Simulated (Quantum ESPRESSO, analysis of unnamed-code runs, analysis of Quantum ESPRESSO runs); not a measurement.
## Zn vacancy with two H in ZnO: local vibrational mode, PBE (Quantum ESPRESSO)

How near does this set-up come to the measured local vibrational mode? Subject: Zn vacancy with two H in ZnO. Set-up: PBE, GBRV 1.5 PBE, 32-site cell, PBE lattice, k: the single point 1/4 1/4 1/4. The model is a cell of 32 host atoms with 1 Zn taken out and 2 H put in. The frequencies come from force constants among the defect atom and its neighbours, with the masses of the isotopes named. A local or semilocal functional is the cheapest first rung.

**The experiment.** Upper O-H stretch: 3349.6 cm⁻¹ at 9 K, by FTIR absorption (quoted in “Hydrogen-related defects in hydrothermally grown ZnO studied by Fourier Transform Infrared Spectroscopy”, 2010, Halvard Haug, quoting earlier work (2003)). Lower O-H stretch: 3312.2 cm⁻¹ at 9 K, by FTIR absorption (quoted in “Hydrogen-related defects in hydrothermally grown ZnO studied by Fourier Transform Infrared Spectroscopy”, 2010, Halvard Haug, quoting earlier work (2003)). The runs below try to reproduce this.

Calculated with Quantum ESPRESSO 7.5; Quantum ESPRESSO plane-wave DFT, PBE, GBRV 1.5 PBE potentials; relaxation of all atoms of a defect supercell.

## Step 1: Set-up

The cell holds 33 atoms: 15 Zn, 16 O and 2 H. Its edges and angles: a = 6.562 Å, b = 6.562 Å, c = 10.593 Å, α = 90.0°, β = 90.0°, γ = 120.0°. It derives from ZnO (space group P6_3mc). Nearest the centre at fractional (0.333, 0.667, 0.500): H32 at 1.00 Å, H33 at 1.02 Å, O27 at 1.98 Å, O12 at 2.00 Å, O14 at 2.00 Å, O4 at 2.02 Å, Zn5 at 3.24 Å, Zn24 at 3.25 Å.

The host's primitive cell comes from a first run (Quantum ESPRESSO plane-wave DFT, PBE, GBRV 1.5 PBE potentials; relaxation of cell and atoms of a defect-free cell): vectors of 3.281, 3.281 and 5.297 Å. That is 12.34 Å³ an atom, 3.7 % over the diffraction cell's volume. The supercell is built on it.

## Step 2: Relaxation, charge 0

Every later number rests on the structure around the defect, so the atoms are relaxed at the host's lattice first.

Contents of pw.in:

```
&CONTROL
  calculation = 'relax'
  prefix = 'pwscf'
  outdir = './tmp'
  pseudo_dir = './pseudo'
  tprnfor = .true.
  disk_io = 'low'
  nstep = 70
  forc_conv_thr = 0.00039
  etot_conv_thr = 0.0001
/
&SYSTEM
  ibrav = 0
  nat = 33
  ntyp = 3
  ecutwfc = 45
  ecutrho = 360
  nbnd = 203
  occupations = 'smearing'
  smearing = 'fd'
  degauss = 0.00073499
  nosym = .true.
/
&ELECTRONS
  conv_thr = 3d-08
  electron_maxstep = 100
  mixing_beta = 0.5
/
&IONS
  ion_dynamics = 'bfgs'
/
ATOMIC_SPECIES
Zn    65.3800 zn_pbe_v1.uspp.F.UPF
O     15.9990 o_pbe_v1.2.uspp.F.UPF
H      1.0080 h_pbe_v1.4.uspp.F.UPF
CELL_PARAMETERS angstrom
   6.5616149739    0.0000000000    0.0000000000
  -3.2808074869    5.6825253113    0.0000000000
   0.0000000000    0.0000000000   10.5930620368
ATOMIC_POSITIONS crystal
Zn     0.1650385278    0.3334928274    0.2484270482
Zn     0.3312335640    0.1679251607   -0.0005128364
O      0.3350598870    0.1671990420    0.1878840643
O      0.1640572144    0.3301870716    0.4389651313
Zn     0.1676357977    0.3349554282    0.7483158191
Zn     0.3307301122    0.1656781033    0.4987327537
O      0.3321370546    0.1673120241    0.6879166341
O      0.1666012062    0.3357915717    0.9384289855
Zn     0.1641399471    0.8332728284    0.2489057712
Zn     0.3339628668    0.6658231239    0.0017019338
O      0.3344248368    0.6701053353    0.1894128912
O      0.1636833234    0.8302657252    0.4397412470
Zn     0.1682210903    0.8328410859    0.7514888476
O      0.3366432015    0.6678802272    0.6889356592
O      0.1636932791    0.8310562218    0.9404001123
Zn     0.6667968349    0.3311573209    0.2512662780
Zn     0.8305325907    0.1636014335   -0.0005053258
O      0.8299020290    0.1646806741    0.1899018349
O      0.6660940306    0.3359637717    0.4390625302
Zn     0.6673784518    0.3307186109    0.7498069235
Zn     0.8302142957    0.1655595045    0.5008171419
O      0.8357587922    0.1661446611    0.6903633286
O      0.6634526592    0.3319392680    0.9402745645
Zn     0.6667867606    0.8304191678    0.2503964456
Zn     0.8319386958    0.6684328429   -0.0008339286
O      0.8326485558    0.6689777029    0.1903698864
O      0.6645525953    0.8326270960    0.4410102516
Zn     0.6657434571    0.8311559729    0.7514683318
Zn     0.8331553663    0.6655170845    0.4982210433
O      0.8299133560    0.6645540785    0.6891467956
O      0.6634647249    0.8328738902    0.9391782968
H      0.3368342993    0.6681121221    0.5943726302
H      0.2480604785    0.4975065034    0.4685510170
K_POINTS crystal
1
0.25 0.25 0.25 1.0
```

The run is started by

```
> OMP_NUM_THREADS=1 mpirun -n 4 pw.x -in pw.in > pw.out
```

Output:

```text
This program is part of the open-source Quantum ESPRESSO suite
     for quantum simulation of materials; please cite
         "P. Giannozzi et al., J. Phys.:Condens. Matter 21 395502 (2009);
         "P. Giannozzi et al., J. Phys.:Condens. Matter 29 465901 (2017);
         "P. Giannozzi et al., J. Chem. Phys. 152 154105 (2020);
          URL
     in publications or presentations arising from this work. More details at

     Subspace diagonalization in iterative solution of the eigenvalue problem:
     one sub-group per band group will be used
     scalapack distributed-memory algorithm (size of sub-group:  2*  2 procs)

     --------------------
     sticks:   dense  smooth     PW     G-vecs:    dense   smooth      PW
     Min         953     478    127                76821    27187    3813
     Max         955     479    128                76822    27189    3820
     Sum        3817    1915    511               307285   108751   15267

     Using Slab Decomposition

     bravais-lattice index     =            0
     lattice parameter (alat)  =      12.3997  a.u.
     unit-cell volume          =    2665.4481 (a.u.)^3
     number of atoms/cell      =           33
     number of atomic types    =            3
     number of electrons       =       398.00
     number of Kohn-Sham states=          203
     kinetic-energy cutoff     =      45.0000  Ry
     charge density cutoff     =     360.0000  Ry
     scf convergence threshold =      3.0E-08
     mixing beta               =       0.5000
     number of iterations used =            8  plain     mixing
     energy convergence thresh.=      1.0E-04
     force convergence thresh. =      3.9E-04
     Exchange-correlation=  SLA  PW   PBX  PBC
                           (   1   4   3   4   0   0   0)
     nstep                     =           70

     celldm(1)=  12.399655  celldm(2)=   0.000000  celldm(3)=   0.000000
     celldm(4)=   0.000000  celldm(5)=   0.000000  celldm(6)=   0.000000

     crystal axes: (cart. coord. in units of alat)
               a(1) = (   1.000000   0.000000   0.000000 )
               a(2) = (  -0.500000   0.866025   0.000000 )
               a(3) = (   0.000000   0.000000   1.614399 )

     reciprocal axes: (cart. coord. in units 2 pi/alat)
               b(1) = (  1.000000  0.577350 -0.000000 )
               b(2) = (  0.000000  1.154701  0.000000 )
               b(3) = (  0.000000 -0.000000  0.619426 )

     PseudoPot. # 1 for Zn read from file:
     zn_pbe_v1.uspp.F.UPF
     Pseudo is Ultrasoft, Zval = 20.0
     Generated by new atomic code, or converted to UPF format
     Using radial grid of  943 points,  6 beta functions with:
                l(1) =   0
                l(2) =   0
                l(3) =   1
                l(4) =   1
                l(5) =   2
                l(6) =   2
     Q(r) pseudized with  8 coefficients,  rinner =    1.100   1.100   1.100
                                                       1.100   1.100

     PseudoPot. # 2 for O  read from file:
     o_pbe_v1.2.uspp.F.UPF
     Pseudo is Ultrasoft + core correction, Zval =  6.0
     Generated by new atomic code, or converted to UPF format
     Using radial grid of  737 points,  5 beta functions with:
                l(1) =   0
                l(2) =   0
                l(3) =   1
                l(4) =   1
                l(5) =   2
     Q(r) pseudized with  8 coefficients,  rinner =    0.900   0.900   0.900
                                                       0.900   0.900

     PseudoPot. # 3 for H  read from file:
     h_pbe_v1.4.uspp.F.UPF
     Pseudo is Ultrasoft, Zval =  1.0
     Generated by new atomic code, or converted to UPF format
     Using radial grid of  615 points,  2 beta functions with:
                l(1) =   0
                l(2) =   0
     Q(r) pseudized with  8 coefficients,  rinner =    0.700

     atomic species   valence    mass     pseudopotential
     Zn               20.00    65.38000     Zn( 1.00)
     O                 6.00    15.99900     O ( 1.00)
     H                 1.00     1.00800     H ( 1.00)

     No symmetry found

   Cartesian axes

     site n.     atom                  positions (alat units)
         1        Zn     tau(   1) = (  -0.0017079   0.2888133   0.4010603  )
         2        Zn     tau(   2) = (   0.2472710   0.1454275  -0.0008279  )
         3        O      tau(   3) = (   0.2514604   0.1447986   0.3033198  )
         4        O      tau(   4) = (  -0.0010363   0.2859504   0.7086647  )
         5        Zn     tau(   5) = (   0.0001581   0.2900799   1.2080800  )
         6        Zn     tau(   6) = (   0.2478911   0.1434814   0.8051535  )
         7        O      tau(   7) = (   0.2484810   0.1448965   1.1105717  )
         8        O      tau(   8) = (  -0.0012946   0.2908040   1.5149984  )
         9        Zn     tau(   9) = (  -0.2524965   0.7216354   0.4018331  )
        10        Zn     tau(  10) = (   0.0010513   0.5766197   0.0027476  )
        11        O      tau(  11) = (  -0.0006278   0.5803282   0.3057879  )
        12        O      tau(  12) = (  -0.2514495   0.7190312   0.7099177  )
        13        Zn     tau(  13) = (  -0.2481995   0.7212615   1.2132025  )
        14        O      tau(  14) = (   0.0027031   0.5784012   1.1122168  )
        15        O      tau(  15) = (  -0.2518348   0.7197158   1.5181806  )
        16        Zn     tau(  16) = (   0.5012182   0.2867907   0.4056439  )
        17        Zn     tau(  17) = (   0.7487319   0.1416830  -0.0008158  )
        18        O      tau(  18) = (   0.7475617   0.1426176   0.3065773  )
        19        O      tau(  19) = (   0.4981121   0.2909532   0.7088219  )
        20        Zn     tau(  20) = (   0.5020191   0.2864107   1.2104872  )
        21        Zn     tau(  21) = (   0.7474345   0.1433787   0.8085185  )
        22        O      tau(  22) = (   0.7526865   0.1438855   1.1145216  )
        23        O      tau(  23) = (   0.4974830   0.2874678   1.5179779  )
        24        Zn     tau(  24) = (   0.2515772   0.7191641   0.4042397  )
        25        Zn     tau(  25) = (   0.4977223   0.5788798  -0.0013463  )
        26        O      tau(  26) = (   0.4981597   0.5793517   0.3073329  )
        27        O      tau(  27) = (   0.2482390   0.7210762   0.7119663  )
        28        Zn     tau(  28) = (   0.2501655   0.7198022   1.2131694  )
        29        Zn     tau(  29) = (   0.5003968   0.5763547   0.8043274  )
        30        O      tau(  30) = (   0.4976363   0.5755207   1.1125576  )
        31        O      tau(  31) = (   0.2470278   0.7212900   1.5162081  )
[...]
atom    6 type  1   force =     0.00018963    0.00019310    0.00014423
     atom    7 type  2   force =     0.00018766   -0.00010666   -0.00012724
     atom    8 type  2   force =    -0.00010765    0.00001968   -0.00027657
     atom    9 type  1   force =     0.00010955   -0.00016053    0.00006633
     atom   10 type  1   force =    -0.00007586    0.00010614   -0.00024412
     atom   11 type  2   force =     0.00010897    0.00009321    0.00007718
     atom   12 type  2   force =    -0.00015388   -0.00034919    0.00003104
     atom   13 type  1   force =    -0.00003225    0.00017417    0.00003722
     atom   14 type  2   force =    -0.00018984   -0.00001223    0.00008110
     atom   15 type  2   force =    -0.00017645    0.00004019    0.00013355
     atom   16 type  1   force =    -0.00001107    0.00003116   -0.00020892
[...]
Total force =     0.001418     Total SCF correction =     0.000040
     Energy error            =      4.7E-06 Ry
     Gradient error          =      4.5E-04 Ry/Bohr

     number of scf cycles    =  30
     number of bfgs steps    =  29

     energy             old  =   -7443.5037853526 Ry
     energy             new  =   -7443.5037900081 Ry

     CASE: energy            _new < energy            _old

     new trust radius        =       0.0026764678 bohr
     new conv_thr            =       0.0000000003 Ry

ATOMIC_POSITIONS (crystal)
Zn               0.1585467208        0.3251591043        0.2398699357
Zn               0.3350473200        0.1642674977        0.0002928711
O                0.3280996682        0.1586212595        0.1891677072
O                0.1661045427        0.3252894245        0.4354795524
Zn               0.1645756762        0.3337681167        0.7480408171
Zn               0.3380223886        0.1469721417        0.4974983224
O                0.3358836363        0.1742113795        0.6889581063
O                0.1676288372        0.3337568912        0.9373980289
Zn               0.1611947945        0.8256789780        0.2589075714
Zn               0.3354472346        0.6665922866        0.0011776550
O                0.3267925561        0.6603519480        0.1888800362
O                0.1628626178        0.8246272507        0.4437313113
Zn               0.1581820268        0.8466416404        0.7516250764
O                0.3391998460        0.6808284973        0.6917802825
O                0.1665199246        0.8317468556        0.9388459221
Zn               0.6617021241        0.3321587379        0.2496813177
[...]
NEW-OLD atomic charge density approx. for the potential

     Check: negative core charge=   -0.000002

     Self-consistent Calculation

     iteration #  1     ecut=    45.00 Ry     beta= 0.50
     Davidson diagonalization with overlap
     ethr =  1.00E-06,  avg # of iterations =  3.0

     Threshold (ethr) on eigenvalues was too large:
     Diagonalizing with lowered threshold

     Davidson diagonalization with overlap
     ethr =  3.51E-10,  avg # of iterations =  5.0

     total energy              =   -7443.50379295 Ry
     estimated scf accuracy    <       0.00000219 Ry

     iteration #  2     ecut=    45.00 Ry     beta= 0.50
     Davidson diagonalization with overlap
     ethr =  5.49E-10,  avg # of iterations =  3.0

     total energy              =   -7443.50379321 Ry
     estimated scf accuracy    <       0.00000042 Ry

     iteration #  3     ecut=    45.00 Ry     beta= 0.50
     Davidson diagonalization with overlap
     ethr =  1.06E-10,  avg # of iterations =  3.0

     total energy              =   -7443.50379329 Ry
     estimated scf accuracy    <       0.00000014 Ry

     iteration #  4     ecut=    45.00 Ry     beta= 0.50
     Davidson diagonalization with overlap
     ethr =  3.43E-11,  avg # of iterations =  3.0

     total energy              =   -7443.50379331 Ry
     estimated scf accuracy    <       0.00000001 Ry

     iteration #  5     ecut=    45.00 Ry     beta= 0.50
     Davidson diagonalization with overlap
     ethr =  3.06E-12,  avg # of iterations =  3.0

     total energy              =   -7443.50379332 Ry
     estimated scf accuracy    <          2.9E-09 Ry

     iteration #  6     ecut=    45.00 Ry     beta= 0.50
     Davidson diagonalization with overlap
     ethr =  7.25E-13,  avg # of iterations =  3.0

     total energy              =   -7443.50379332 Ry
     estimated scf accuracy    <          3.9E-10 Ry

     iteration #  7     ecut=    45.00 Ry     beta= 0.50
     Davidson diagonalization with overlap
     ethr =  1.00E-13,  avg # of iterations =  4.0

     End of self-consistent calculation

          k = 0.2500 0.4330 0.1549 ( 13581 PWs)   bands (ev):

  -116.0465-115.9708-115.9615-115.7923-115.7760-115.7711-115.7698-115.7582
  -115.7285-115.6868-115.6346-115.6323-115.4855-115.4695-115.2445 -70.2690
[...]
3.3246   3.3291   3.3642   3.3737   3.3962   3.4123   3.4361   3.4588
     3.4784   3.4907   3.5414   3.5624   3.6155   3.6434   3.6850   3.6980
     3.7447   3.9094   3.9432   4.0051   4.0572   4.1468   4.2256   4.3011
     4.4042   4.4977   4.7050   4.7578   4.8119   4.8865   4.9797   5.0717
     5.1943   5.3040   5.4209   5.5620   5.6085   5.6682   5.7103   5.7330
     5.8416   5.9058   5.9345   6.0153   6.0837   6.1426   6.2110   6.2542
     6.3108   6.3892   6.5082   6.5492   6.6405   6.6996   6.7428   6.8117
     6.8724   6.9355   6.9672   7.0457   7.1289   7.3252   7.5875  10.6285
    11.5467  11.9585  12.0197

     the Fermi energy is     8.1114 ev

!    total energy              =   -7443.50379332 Ry
     estimated scf accuracy    <          4.9E-11 Ry
     smearing contrib. (-TS)   =       0.00000000 Ry
     internal energy E=F+TS    =   -7443.50379332 Ry

     The total energy is F=E-TS. E is the sum of the following terms:
     one-electron contribution =   -6362.43955590 Ry
     hartree contribution      =    3334.73288517 Ry
     xc contribution           =    -752.37354049 Ry
     ewald contribution        =   -3663.42358209 Ry

     convergence has been achieved in   7 iterations

     Forces acting on atoms (cartesian axes, Ry/au):

[...]
atom   26 type  2   force =    -0.00002071    0.00005514    0.00006912
     atom   27 type  2   force =     0.00035204   -0.00016809    0.00002593
     atom   28 type  1   force =     0.00003456    0.00014783   -0.00015196
     atom   29 type  1   force =     0.00008820   -0.00006342    0.00036382
     atom   30 type  2   force =     0.00004301   -0.00016202   -0.00017156
     atom   31 type  2   force =    -0.00011192    0.00002840   -0.00000857
     atom   32 type  3   force =    -0.00026826   -0.00000072    0.00022429
     atom   33 type  3   force =     0.00002477   -0.00011466   -0.00005908

     Total force =     0.001214     Total SCF correction =     0.000040
     Energy error            =      3.3E-06 Ry
     Gradient error          =      3.6E-04 Ry/Bohr

     bfgs converged in  31 scf cycles and  30 bfgs steps
     (criteria: energy <  1.0E-04 Ry, force <  3.9E-04 Ry/Bohr)

     End of BFGS Geometry Optimization

     Final energy             =   -7443.5037933169 Ry

     File ./tmp/pwscf.bfgs deleted, as requested
Begin final coordinates

ATOMIC_POSITIONS (crystal)
[...]
O                0.8289839617        0.6649392951        0.1908412707
O                0.6572250492        0.8237650326        0.4446242546
Zn               0.6822450481        0.8471015024        0.7510869678
Zn               0.8341807324        0.6689465162        0.4962995368
O                0.8325359956        0.6694008827        0.6908364855
O                0.6670088459        0.8322617576        0.9386200352
H                0.3502440829        0.7055205154        0.5986665774
H                0.2622010594        0.4981824602        0.4507307109
End final coordinates

=------------------------------------------------------------------------------=
   JOB DONE.
=------------------------------------------------------------------------------=
```

Elapsed: 22 min, on 4 MPI ranks of Arm Neoverse V1, shared host; peak memory 1.6 GiB; 87 min of CPU time.

The steps of the relaxation (22 of 31):

```tsv
step	energy less that of the first step (eV)
0	0.0000
1	-0.2553
3	-0.5123
4	-0.5290
6	-0.5622
7	-0.5769
9	-0.5908
10	-0.5963
11	-0.5991
13	-0.6035
14	-0.6054
16	-0.6077
17	-0.6086
19	-0.6100
20	-0.6105
21	-0.6111
23	-0.6119
24	-0.6122
26	-0.6125
27	-0.6126
29	-0.6127
30	-0.6128
```

The atoms that moved most (Å):

```tsv
atom	dx	dy	dz	length
H32	-0.035	0.213	0.045	0.220
H33	0.091	0.004	-0.189	0.209
Zn6	0.109	-0.106	-0.013	0.153
Zn13	-0.111	0.078	0.001	0.136
Zn24	-0.066	-0.030	0.098	0.121
Zn9	0.006	-0.043	0.106	0.115
Zn28	0.056	0.091	-0.004	0.107
Zn21	-0.041	-0.087	-0.042	0.105
```

The relaxed structure:

```
CELL_PARAMETERS angstrom
6.56161 0.00000 0.00000
-3.28081 5.68253 0.00000
0.00000 0.00000 10.59306
ATOMIC_POSITIONS crystal
Zn 0.15855 0.32516 0.23987
Zn 0.33505 0.16427 0.00029
O 0.32810 0.15862 0.18917
O 0.16610 0.32529 0.43548
Zn 0.16458 0.33377 0.74804
Zn 0.33802 0.14697 0.49750
O 0.33588 0.17421 0.68896
O 0.16763 0.33376 0.93740
Zn 0.16119 0.82568 0.25891
Zn 0.33545 0.66659 0.00118
O 0.32679 0.66035 0.18888
O 0.16286 0.82463 0.44373
Zn 0.15818 0.84664 0.75163
O 0.33920 0.68083 0.69178
O 0.16652 0.83175 0.93885
Zn 0.66170 0.33216 0.24968
Zn 0.83342 0.16426 0.00067
O 0.82362 0.15788 0.18985
O 0.66704 0.33258 0.43976
Zn 0.66738 0.33968 0.75041
Zn 0.81629 0.15033 0.49688
O 0.83615 0.17500 0.68824
O 0.66756 0.33284 0.93997
Zn 0.65415 0.82522 0.25960
Zn 0.83445 0.66516 0.00318
O 0.82898 0.66494 0.19084
O 0.65723 0.82377 0.44462
Zn 0.68225 0.84710 0.75109
Zn 0.83418 0.66895 0.49630
O 0.83254 0.66940 0.69084
O 0.66701 0.83226 0.93862
H 0.35024 0.70552 0.59867
H 0.26220 0.49818 0.45073
```

The atoms nearest to the centre after the run:

```tsv
atom	distance (Å)
H32	1.069
H33	1.094
O27	1.932
O12	1.960
O14	2.033
O4	2.057
Zn24	3.132
Zn6	3.136
Zn21	3.171
Zn9	3.172
```

Neighbours of the added atoms: H32: O14 1.00, H33 1.96, O27 2.40 Å; H33: O4 1.00, H32 1.96, O27 2.40 Å.

(Part 1 of 2 ends here.)

[Logs are printed without paths, hosts, clocks, repeated set-up lines and the standing remarks that a program may print on its own settings, such as how far it seeks lower states.]

[Hosts, paths, dates, database ids (printed as entryN), source tags and the programs' standing remarks are cut or masked in the printed files.]

[For some hosts the program warned that the k-mesh of the response run may be too coarse for force constants and the static dielectric constant; such warnings are not shown here.]
